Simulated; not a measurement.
**scheelite-structured LuPO4**

Computed with an electronic-structure code (plane waves, PAW, 420 eV cutoff): PBE with spin–orbit coupling, two-component spinors, Γ-centred 8×8×8 mesh, 0.05 eV Gaussian smearing. The datasets are the program's generated set soft_2.

```
CELL_PARAMETERS angstrom
-2.40187 2.40187 5.58031
2.40187 -2.40187 5.58031
2.40187 2.40187 -5.58031
ATOMIC_POSITIONS crystal
P 0.25000 0.75000 0.50000
P 0.50000 0.50000 0.00000
Lu 0.75000 0.25000 0.50000
Lu 0.00000 0.00000 0.00000
O 0.08009 0.95395 0.38612
O 0.56783 0.69396 0.61388
O 0.70395 0.81783 0.37387
O 0.44396 0.33009 0.62613
O 0.66991 0.29605 0.11388
O 0.18217 0.55604 0.88612
O 0.04605 0.43217 0.12613
O 0.30604 0.91991 0.87387
```

The compound is reported in the structure type of the start.

The pressure at this geometry is -0.1 GPa.

**Question.** Which orbitals make up the states within about 0.6 eV of each band edge?

**Answer.** Valence edge: O 2p 95 %. Conduction edge: Lu 5d 80 %. Shares are among the projected shells; the gap is 5.80 eV.

Density of states (tetrahedra, averaged over 0.5 eV; states/eV per cell of 12 atoms; energy in eV from the Fermi level; projections on Löwdin-orthogonalised atomic orbitals, summed over sites):

```csv
E,total,O 2p,Lu 4f j=7/2,Lu 5d,Lu 4f j=5/2,O 2s
-5.60,10.7,7.5,0.6,0.6,1.6,0.1
-5.10,10.1,6.6,2.4,0.4,0.4,0.1
-4.60,29.8,5.1,24.0,0.2,0.1,0.1
-4.10,11.0,6.6,3.8,0.2,0.1,0.1
-3.60,11.8,10.3,0.7,0.3,0.1,0.1
-3.10,9.2,8.7,0.2,0.1,0.0,0.0
-2.60,0.0,0.0,0.0,0.0,0.0,0.0
-2.10,0.0,0.0,0.0,0.0,0.0,0.0
-1.60,0.0,0.0,0.0,0.0,0.0,0.0
-1.10,0.0,0.0,0.0,0.0,0.0,0.0
-0.60,0.0,0.0,0.0,0.0,0.0,0.0
-0.10,0.0,0.0,0.0,0.0,0.0,0.0
0.40,0.0,0.0,0.0,0.0,0.0,0.0
0.90,0.0,0.0,0.0,0.0,0.0,0.0
1.40,0.0,0.0,0.0,0.0,0.0,0.0
1.90,0.0,0.0,0.0,0.0,0.0,0.0
2.40,0.0,0.0,0.0,0.0,0.0,0.0
2.90,2.0,0.1,0.0,1.5,0.0,0.1
3.40,5.7,0.4,0.0,4.4,0.0,0.2
3.90,3.8,0.3,0.0,2.4,0.0,0.4
4.40,8.7,0.7,0.0,5.9,0.0,0.8
4.90,7.8,0.7,0.0,5.1,0.0,0.6
```

Crossing the gap moves an electron from the anion's filled p shell to the metal's empty orbitals, as in ionic insulators.

Semilocal functionals underestimate band gaps, commonly by a third or more.

Wall times with 12 atoms in the input: PBE single point, 67 s; PBE single point with spin-orbit coupling, 2.5 min. They ran on 4 threads of Intel Xeon Platinum 8259CL (Skylake/Cascade Lake). Launch command: `dft run input.yaml --threads 4 --pin off --max-ram 8192MiB --backend cpu --events-out ev --progress --plain --runs-dir out`. The times give a sense of scale, and aren't a controlled comparison. The hosts were shared, so the times are rough. The program was a development build.
